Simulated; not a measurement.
# Structure search: one Zr4BeNb3 candidate

Theory: DFT PBE, scalar-relativistic, plane waves, PAW. Cutoff 420 eV, Gaussian smearing, Γ-centred meshes. Cell and atoms relax first on a coarse mesh, the cell is then made exact in the group found at 0.06 to 0.08 Å, and last on a converged mesh; the steps can't lower the symmetry of their start. No spin polarisation.

A trial structure of Zr4BeNb3 was built thus: species swapped into a database cell of Al4Ni3Pt (P4/mmm, No. 123), with Zr on the Al sites, Nb on the Ni sites and Be on the Pt sites. Its size is a rough estimate.

```
Zr Be Nb
1.0
     3.04377    0.00000    0.00000
     0.00000    3.04377    0.00000
     0.00000    0.00000   12.42171
Zr Be Nb
4 1 3
Direct
  0.00000 0.00000 0.85752
  0.00000 0.00000 0.14248
  0.00000 0.00000 0.38098
  0.00000 0.00000 0.61902
  0.50000 0.50000 0.00000
  0.50000 0.50000 0.26272
  0.50000 0.50000 0.50000
  0.50000 0.50000 0.73728
```

Energies over the elements count from the elements' standard structures at the same level, with no fitted energy shifts.

Q: What does it relax into?

A: The symmetry stays P4/mmm (No. 123). The volume per atom grows by 33.8 %, from 14.4 to 19.2 Å³. The shortest distance goes from 2.61 Å (Zr–Nb) to 2.83 Å (Zr–Be). Conventional cell: a = 3.417 Å, c = 13.191 Å. Zr on its first site has 4 Be at 2.83 Å, 1 Zr at 2.93 Å, 4 Nb at 2.94 Å and 5 Zr at 3.37–3.42 Å; Zr on its second site is surrounded by 8 Nb at 2.95–2.99 Å and 6 Zr at 3.37–3.51 Å; Be has 8 Zr at 2.83 Å, 2 Nb at 3.15 Å and 4 Be at 3.42 Å; Nb on a site of symmetry 4mm is surrounded by 8 Zr at 2.94–2.95 Å, 1 Be at 3.15 Å and 5 Nb at 3.42–3.44 Å; around Nb on a site of symmetry 4/mmm lie 8 Zr at 2.99 Å and 6 Nb at 3.42–3.44 Å.

```
CELL_PARAMETERS angstrom
3.41680 0.00000 0.00000
0.00000 3.41680 0.00000
0.00000 0.00000 13.19084
ATOMIC_POSITIONS crystal
Zr 0.00000 0.00000 0.88875
Zr 0.00000 0.00000 0.11125
Zr 0.00000 0.00000 0.36697
Zr 0.00000 0.00000 0.63303
Be 0.50000 0.50000 0.00000
Nb 0.50000 0.50000 0.23890
Nb 0.50000 0.50000 0.50000
Nb 0.50000 0.50000 0.76110
```

Q: How does it come out in energy, and is it a metal?

A: The energy over the elements is +0.09 eV/atom and the gap on the 10×10×4 mesh of the 8-atom cell is 0 eV (a metal).

A positive value: parting into the elements would lower its energy.

The last run used Gaussian smearing of 0.10 eV. A later test with randomly moved atoms came back to the same energy, though modes that don't fit the test's cell weren't probed.

Wall time of the runs with 8 atoms in the input, where recorded: PBE single point, 44 s; PBE cell relaxation (2 runs), 42 s to 2.7 min each. They ran on one thread of Arm Neoverse V1. Launch command: `dft run input.yaml --threads 1 --pin off --max-ram 2560MiB --backend cpu --events-out ev --progress --plain --runs-dir out`. Each time covers all that its run computed. The hosts were shared, and the program was a development build.
